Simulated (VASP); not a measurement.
# BaO in VASP: work function with PBEsol

Aim: the work function of BaO with PBEsol.

All numbers are computed with VASP 6.6.1; they aren't measurements. Logs are shortened: lines on timing, memory, paths and dates and some standing lists are left out, and cuts for length are marked.

**1. Starting point**

The cell holds a slab with vacuum, 12 atoms: a = 3.912 Å, b = 3.912 Å, c = 27.830 Å, α = 90.00°, β = 90.00°, γ = 90.00°.

The cell was built by a generator and needn't be a form met in nature.

**2. Work function, PBEsol**

The input, INCAR:

```
SYSTEM = BaO
ALGO = Fast ; DIPOL = 0.5 0.5 0.500
EDIFF = 1E-6 ; ENCUT = 520
GGA = PS ; IDIPOL = 3
ISIF = 2 ; ISMEAR = 0
KPAR = 4 ; LASPH = .TRUE.
LCHARG = .TRUE. ; LDIPOL = .TRUE.
LREAL = .FALSE. ; LVACPOTAV = .TRUE.
LVHAR = .TRUE. ; LWAVE = .FALSE.
NELM = 100 ; PREC = Accurate
SIGMA = 0.03
```

The input, KPOINTS:

```
k-points
0
G
  7 7 1
  0 0 0
```

The input, POSCAR:

```
BaO                                     
1.0
    3.9117288200      0.0000000000      0.0000000000
    0.0000000000      3.9117288200      0.0000000000
    0.0000000000      0.0000000000     27.8300500000
  Ba              O             
     6     6
Direct
     0.0000000000000000    0.0000000000000000    0.2521510026062294
     0.5000000000000000    0.5000000000000000    0.3502841259127672
     0.0000000000000000    0.0000000000000000    0.4503508757337362
     0.5000000000000000    0.5000000000000000    0.5496491242662638
     0.0000000000000000    0.0000000000000000    0.6497158740872330
     0.5000000000000000    0.5000000000000000    0.7478489973937704
     0.5000000000000000    0.5000000000000000    0.2575339618850837
     0.0000000000000000    0.0000000000000000    0.3463866065154004
     0.5000000000000000    0.5000000000000000    0.4529101234259387
     0.0000000000000000    0.0000000000000000    0.5470898765740609
     0.5000000000000000    0.5000000000000000    0.6536133934845995
     0.0000000000000000    0.0000000000000000    0.7424660381149162
```

Potentials or basis: VASP PAW PBE potentials, release 64 (Ba_sv, O).

Launch:

```console
cat potpaw_PBE.64/Ba_sv/POTCAR potpaw_PBE.64/O/POTCAR > POTCAR
mpirun -np 4 vasp_std > vasp.out
```

OUTCAR:

```text
SYSTEM = BaO
   EDIFF = 1E-6
   ENCUT = 520
   GGA = PS
   ISIF = 2
   ISMEAR = 0
   LASPH = .TRUE.
   LREAL = .FALSE.
   NELM = 100
   PREC = Accurate

 ion  position               nearest neighbor table
   1  0.000  0.000  0.252-   8 2.62   7 2.77   7 2.77   7 2.77   7 2.77   2 3.89   2 3.89   2 3.89
                             2 3.89
   2  0.500  0.500  0.350-   7 2.58   8 2.77   8 2.77   8 2.77   8 2.77   9 2.86   1 3.89   1 3.89
                             1 3.89   1 3.89   3 3.93   3 3.93   3 3.93   3 3.93
   3  0.000  0.000  0.450-  10 2.69   9 2.77   9 2.77   9 2.77   9 2.77   8 2.89   4 3.91   4 3.91
                             4 3.91   4 3.91   2 3.93   2 3.93   2 3.93   2 3.93
   4  0.500  0.500  0.550-   9 2.69  10 2.77  10 2.77  10 2.77  10 2.77  11 2.89   3 3.91   3 3.91
                             3 3.91   3 3.91   5 3.93   5 3.93   5 3.93   5 3.93
   5  0.000  0.000  0.650-  12 2.58  11 2.77  11 2.77  11 2.77  11 2.77  10 2.86   6 3.89   6 3.89
                             6 3.89   6 3.89   4 3.93   4 3.93   4 3.93   4 3.93
   6  0.500  0.500  0.748-  11 2.62  12 2.77  12 2.77  12 2.77  12 2.77   5 3.89   5 3.89   5 3.89
                             5 3.89
   7  0.500  0.500  0.258-   2 2.58   1 2.77   1 2.77   1 2.77   1 2.77
   8  0.000  0.000  0.346-   1 2.62   2 2.77   2 2.77   2 2.77   2 2.77   3 2.89
   9  0.500  0.500  0.453-   4 2.69   3 2.77   3 2.77   3 2.77   3 2.77   2 2.86
  10  0.000  0.000  0.547-   3 2.69   4 2.77   4 2.77   4 2.77   4 2.77   5 2.86
  11  0.500  0.500  0.654-   6 2.62   5 2.77   5 2.77   5 2.77   5 2.77   4 2.89
  12  0.000  0.000  0.742-   5 2.58   6 2.77   6 2.77   6 2.77   6 2.77

  LATTYP: Found a simple tetragonal cell.
 ALAT       =     3.9117288200
 C/A-ratio  =     7.1145141396

  Lattice vectors:

 A1 = (   3.9117288200,   0.0000000000,   0.0000000000)
 A2 = (   0.0000000000,   3.9117288200,   0.0000000000)
 A3 = (   0.0000000000,   0.0000000000,  27.8300500000)

Analysis of symmetry for initial positions (statically):
=====================================================================
 Subroutine PRICEL returns:
 Original cell was already a primitive cell.

 Routine SETGRP: Setting up the symmetry group for a
 simple tetragonal supercell.

 Subroutine GETGRP returns: Found 16 space group operations
 (whereof  8 operations were pure point group operations)
 out of a pool of 16 trial point group operations.

The static configuration has the point symmetry C_4v.
 The point group associated with its full space group is D_4h.

Analysis of symmetry for dynamics (positions and initial velocities):
=====================================================================
 Subroutine PRICEL returns:
 Original cell was already a primitive cell.

 Routine SETGRP: Setting up the symmetry group for a
 simple tetragonal supercell.

 Subroutine GETGRP returns: Found 16 space group operations
 (whereof  8 operations were pure point group operations)
 out of a pool of 16 trial point group operations.

The dynamic configuration has the point symmetry C_4v.
 The point group associated with its full space group is D_4h.

 Subroutine INISYM returns: Found 16 space group operations
 (whereof  8 operations are pure point group operations),
 and found     1 'primitive' translations

----------------------------------------------------------------------------------------

                                     Primitive cell

  volume of cell :     425.8449

  direct lattice vectors                    reciprocal lattice vectors
     3.911728820  0.000000000  0.000000000     0.255641443  0.000000000  0.000000000
     0.000000000  3.911728820  0.000000000     0.000000000  0.255641443  0.000000000
     0.000000000  0.000000000 27.830050000     0.000000000  0.000000000  0.035932382

  length of vectors
     3.911728820  3.911728820 27.830050000     0.255641443  0.255641443  0.035932382

  position of ions in fractional coordinates (direct lattice)
     0.000000000  0.000000000  0.252151003
     0.500000000  0.500000000  0.350284126
     0.000000000  0.000000000  0.450350876
     0.500000000  0.500000000  0.549649124
     0.000000000  0.000000000  0.649715874
     0.500000000  0.500000000  0.747848997
     0.500000000  0.500000000  0.257533962
     0.000000000  0.000000000  0.346386607
     0.500000000  0.500000000  0.452910123
     0.000000000  0.000000000  0.547089877
     0.500000000  0.500000000  0.653613393
     0.000000000  0.000000000  0.742466038

  ion indices of the primitive-cell ions
   primitive index   ion index
                 1           1
                 2           2
                 3           3
                 4           4
                 5           5
                 6           6
                 7           7
                 8           8
                 9           9
                10          10
                11          11
                12          12

----------------------------------------------------------------------------------------

 KPOINTS: k-points

Automatic generation of k-mesh.
 Grid dimensions read from file:
 generate k-points for:    7    7    1

 Generating k-lattice:

  Cartesian coordinates                     Fractional coordinates (reciprocal lattice)
     0.036520206  0.000000000  0.000000000     0.142857143  0.000000000  0.000000000
     0.000000000  0.036520206  0.000000000     0.000000000  0.142857143  0.000000000
     0.000000000  0.000000000  0.035932382     0.000000000  0.000000000  1.000000000

  Length of vectors
     0.036520206  0.036520206  0.035932382

  Shift w.r.t. Gamma in fractional coordinates (k-lattice)
     0.000000000  0.000000000  0.000000000

 Subroutine IBZKPT returns following result:
 ===========================================

 Found     10 irreducible k-points:

 Following reciprocal coordinates:
            Coordinates               Weight
  0.000000  0.000000  0.000000      1.000000
  0.142857  0.000000  0.000000      4.000000
  0.285714  0.000000  0.000000      4.000000
  0.428571  0.000000  0.000000      4.000000
  0.142857  0.142857  0.000000      4.000000
  0.285714  0.142857  0.000000      8.000000
  0.428571  0.142857  0.000000      8.000000
  0.285714  0.285714  0.000000      4.000000
  0.428571  0.285714  0.000000      8.000000
  0.428571  0.428571  0.000000      4.000000
   k-points           NKPTS =     10   k-points in BZ     NKDIM =     10   number of bands    NBANDS=     57
   number of dos      NEDOS =    301   number of ions     NIONS =     12
   total plane-waves  NPLWV = 189000
   dimension x,y,z NGX =    30 NGY =   30 NGZ =  210
   dimension x,y,z NGXF=    60 NGYF=   60 NGZF=  420
   ions per type =               6   6
   NGX,Y,Z   is equivalent  to a cutoff of  12.75, 12.75, 12.54 a.u.
   NGXF,Y,Z  is equivalent  to a cutoff of  25.50, 25.50, 25.09 a.u.
 SYSTEM =  BaO
   PREC   = accura    normal or accurate (medium, high low for compatibility)
   ISTART =      0    job   : 0-new  1-cont  2-samecut
   ICHARG =      2    charge: 1-file 2-atom 10-const
   ISPIN  =      1    spin polarized calculation?
   LNONCOLLINEAR =      F non collinear calculations
   LSORBIT =      F    spin-orbit coupling
   LASPH  =      T    aspherical Exc in radial PAW
   ENCUT  =  520.0 eV  38.22 Ry    6.18 a.u.   7.27  7.27 51.75*2*pi/ulx,y,z
   NELM   =    100;   NELMIN=  2; NELMDL= -5     # of ELM steps
   EDIFF  = 0.1E-05   stopping-criterion for ELM
   LREAL  =      F    real-space projection
   EDIFFG = 0.1E-04   stopping-criterion for IOM
   NSW    =      0    number of steps for IOM
   IBRION =     -1    ionic relax: 0-MD 1-quasi-New 2-CG
   NFREE  =      0    steps in history (QN), initial steepest desc. (CG)
   ISIF   =      2    stress and relaxation
   ISYM   =      2    0-nonsym 1-usesym 2-fastsym
   POTIM  = 0.5000    time-step for ionic-motion
   TEBEG  =    0.0;   TEEND  =   0.0 temperature during run
   PSTRESS=    0.0 pullay stress
   NELECT =      96.0000    total number of electrons
   NUPDOWN=      -1.0000    fix difference up-down
   EMIN   =  10.00;   EMAX   =-10.00  energy-range for DOS
   EFERMI =   0.00;   METHOD = LEGACY
   ISMEAR =     0;   SIGMA  =   0.03  broadening in eV -4-tet -1-fermi 0-gaus
   EFERMI_NEDOS =   21; number of points for ismear=-14 and -15
   IALGO  =     68    algorithm
   IMIX   =      4    mixing-type and parameters
     AMIX     =   0.40;   BMIX     =  1.00
     AMIX_MAG =   1.60;   BMIX_MAG =  1.00
  volume/ion in A,a.u.               =      35.49       239.48
  Fermi-wavevector in a.u.,A,eV,Ry     =   0.996356  1.882841 13.506861  0.992726
  Thomas-Fermi vector in A             =   2.128439
   LORBIT       =      0    0 simple, 1 ext, 2 COOP (PROOUT), +10 PAW based schemes
   GGA     = PS    functional components
   LHFCALC =     F    Hartree Fock is set to
   AEXX    =    0.0000 exact exchange contribution
   IVDW    =     0    specifies the selected vdW correction
   LEPSILON=     F    determine dielectric tensor
   LRPA    =     F    only Hartree local field effects (RPA)
 non-spin polarized calculation
 RMM-DIIS sequential band-by-band and
 Gauss-broadening in eV      SIGMA  =   0.03
  energy-cutoff  :      520.00
  volume of cell :      425.84
 maximum number of plane-waves:     11513
 NGX is ok and might be reduce to    30
   NGX = 15   NGY = 15   NGZ =103

 number of electron      96.0000013 magnetization

 dipolmoment           0.000000      0.000000      0.000000 electrons x Angstroem

 Free energy of the ion-electron system (eV)
  ---------------------------------------------------
  ext. energy  EPLUGINS =         0.00000000
  ---------------------------------------------------
  free energy    TOTEN  =       -73.70059452 eV

  energy without entropy =      -73.70059452  energy(sigma->0) =      -73.70059452

 E-fermi :  -0.1159     XC(G=0):  -6.3226

 val. band max:       -0.2947764548   @ k =   0.4286   0.4286   0.0000
 cond. band min:       1.6970775772   @ k =   0.0000   0.0000   0.0000
 fundamental gap:      1.9918540321
 Fermi energy:        -0.1158652137

 k-point     1 :       0.0000    0.0000    0.0000
  band No.  band energies     occupation
      1     -26.1861      2.00000
      2     -26.1832      2.00000
      3     -26.1067      2.00000
      4     -25.9504      2.00000
      5     -25.7372      2.00000
      6     -25.7236      2.00000
[... 49 lines left out ...]
     56       4.2953      0.00000
     57       4.6568      0.00000

 k-point     2 :       0.1429    0.0000    0.0000
  band No.  band energies     occupation
      1     -26.1645      2.00000
      2     -26.1627      2.00000
      3     -26.0803      2.00000
      4     -25.9360      2.00000
      5     -25.7254      2.00000
      6     -25.7150      2.00000
[... 49 lines left out ...]
     56       4.6103      0.00000
     57       4.7536      0.00000
[... 418 lines left out ...]
     56       5.2067      0.00000
     57       5.7872      0.00000

 k-point    10 :       0.4286    0.4286    0.0000
  band No.  band energies     occupation
      1     -26.0069      2.00000
      2     -26.0069      2.00000
      3     -25.8495      2.00000
      4     -25.8404      2.00000
      5     -25.6103      2.00000
      6     -25.6102      2.00000
[... 49 lines left out ...]
     56       4.5349      0.00000
     57       5.3094      0.00000

------------------------ aborting loop because EDIFF is reached ----------------------------------------

  FORCE on cell =-STRESS in cart. coord.  units (eV):
  Direction    XX          YY          ZZ          XY          YZ          ZX
  --------------------------------------------------------------------------------------
  -------------------------------------------------------------------------------------
  Total       -2.6896121     -2.6896121     -0.1411268      0.0000000      0.0000000      0.0000000
  in kB      -10.1192604    -10.1192604     -0.5309684      0.0000000      0.0000000      0.0000000
  external PRESSURE =      -6.9231631 kB  Pullay stress =       0.0000000 kB

 VOLUME and BASIS-vectors are now :
 -----------------------------------------------------------------------------
  energy-cutoff  :      520.00
  volume of cell :      425.84
      direct lattice vectors                 reciprocal lattice vectors
     3.911728820  0.000000000  0.000000000     0.255641443  0.000000000  0.000000000
     0.000000000  3.911728820  0.000000000     0.000000000  0.255641443  0.000000000
     0.000000000  0.000000000 27.830050000     0.000000000  0.000000000  0.035932382

 POSITION                                       TOTAL-FORCE (eV/Angst)
 -----------------------------------------------------------------------------------
      0.00000      0.00000      7.01738         0.000000      0.000000     -0.003929
      1.95586      1.95586      9.74842         0.000000     -0.000000     -0.007560
      0.00000      0.00000     12.53329         0.000000     -0.000000     -0.000094
      1.95586      1.95586     15.29676        -0.000000      0.000000      0.000094
      0.00000      0.00000     18.08163         0.000000      0.000000      0.007560
      1.95586      1.95586     20.81267         0.000000     -0.000000      0.003929
      1.95586      1.95586      7.16718         0.000000      0.000000      0.003411
      0.00000      0.00000      9.63996        -0.000000     -0.000000      0.009495
      1.95586      1.95586     12.60451         0.000000      0.000000     -0.002864
      0.00000      0.00000     15.22554         0.000000     -0.000000      0.002864
      1.95586      1.95586     18.19009         0.000000      0.000000     -0.009495
      0.00000      0.00000     20.66287         0.000000     -0.000000     -0.003411
 -----------------------------------------------------------------------------------
    total drift:                                0.000000      0.000000      0.000000

  FREE ENERGIE OF THE ION-ELECTRON SYSTEM (eV)
  ---------------------------------------------------
  free  energy   TOTEN  =       -73.7005945174 eV

  energy  without entropy=      -73.7005945174  energy(sigma->0) =      -73.70059452

 vacuum level on the upper side and lower side of the slab         2.888         2.888
```

Wall time 1.8 min (4 MPI ranks of AMD EPYC 9R45 (Zen 5), shared host); peak memory 0.55 GiB.

Results:

- Free energy: -73.7006 eV
- Largest force: 0.009 eV/Å
- Band gap on the k mesh: 1.99 eV, indirect (least direct gap 2.07 eV)
- Ionisation potential of the upper face: 3.18 eV

Forces in eV/Å, atoms in the order of the input:
```
Ba   0.000  0.000 -0.004
Ba   0.000  0.000 -0.008
Ba   0.000  0.000  0.000
Ba   0.000  0.000  0.000
Ba   0.000  0.000  0.008
Ba   0.000  0.000  0.004
O    0.000  0.000  0.003
O    0.000  0.000  0.009
O    0.000  0.000 -0.003
O    0.000  0.000  0.003
O    0.000  0.000 -0.009
O    0.000  0.000 -0.003
```

Caveat: the PAW data sets were made with another functional, which shifts forces and pressure a little; spin-orbit coupling is left out, which moves the levels of the heavy elements. As with any semilocal functional, this PBEsol gap is likely too small.
